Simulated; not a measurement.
**Calculated Ti-49 nuclear quadrupole resonance for TiGe2 under strain**

Cell: an entry of the Crystallography Open Database (COD), relaxed with PBE at fixed cell and then changed (z stretched by 1 %, ions relaxed).

```yaml
crystal:
  lattice:
    - [0.00000, 4.29700, 4.47632]
    - [2.51500, 0.00000, 4.47632]
    - [2.51500, 4.29700, 0.00000]
  atoms:
    - { symbol: Ti, position: [0.00000, 0.00000, 0.00000] }
    - { symbol: Ti, position: [0.25000, 0.25000, 0.25000] }
    - { symbol: Ge, position: [0.66999, 0.66999, 0.33001] }
    - { symbol: Ge, position: [0.33001, 0.33001, 0.66999] }
    - { symbol: Ge, position: [0.58001, 0.58001, 0.91999] }
    - { symbol: Ge, position: [0.91999, 0.91999, 0.58001] }
```

Atoms are numbered from 1 in the order listed; like atoms form one site, named after its first atom.

Method: Kohn–Sham DFT, PBE, plane waves and PAW, scalar-relativistic, 420 eV cutoff, Γ-centred 12×12×12 k-points, Fermi–Dirac smearing 0.05 eV.

Ti-49: I = 7/2, Q = 247.0 mb (year-2017 value). Static lattice, zero field.

Q: Predict the zero-field Ti-49 lines of each site.

A: For I = 7/2 and η = 0 the lines are |C_Q|/14 times 1, 2 and 3; η shifts the lowest up most. At large η the states mix, and weaker lines appear at sums of the main ones; lines under 5 % of the strongest are left out.

```csv
site,atoms,V_zz (10²¹ V/m²),C_Q (MHz),η,line frequencies (MHz)
Ti,"1, 2",-3.57,-21.3,0.76,"2.77, 3.32, 4.28, 6.09"
```

Q: And for 47Ti (I = 5/2, Q = 302.0 mb) on Ti?

A: C_Q scales with Q to -26.0 MHz, with lines at 5.83, 7.17, 13.0 MHz.

The run finds no gap above 0.1 eV (a metal, or nearly one), so the gradients can move by 10 % or more with the k-mesh.

The relaxation (2 steps) took 2.1 min of wall time (2.1 min of CPU time) and 1.4 GiB at its peak, on 1 thread of Intel Xeon Platinum 8488C (Sapphire Rapids) (x86_64; 16 cores open to the job, memory cap 3.0 GiB, no GPU), a shared host with a load of 0.4 a core.
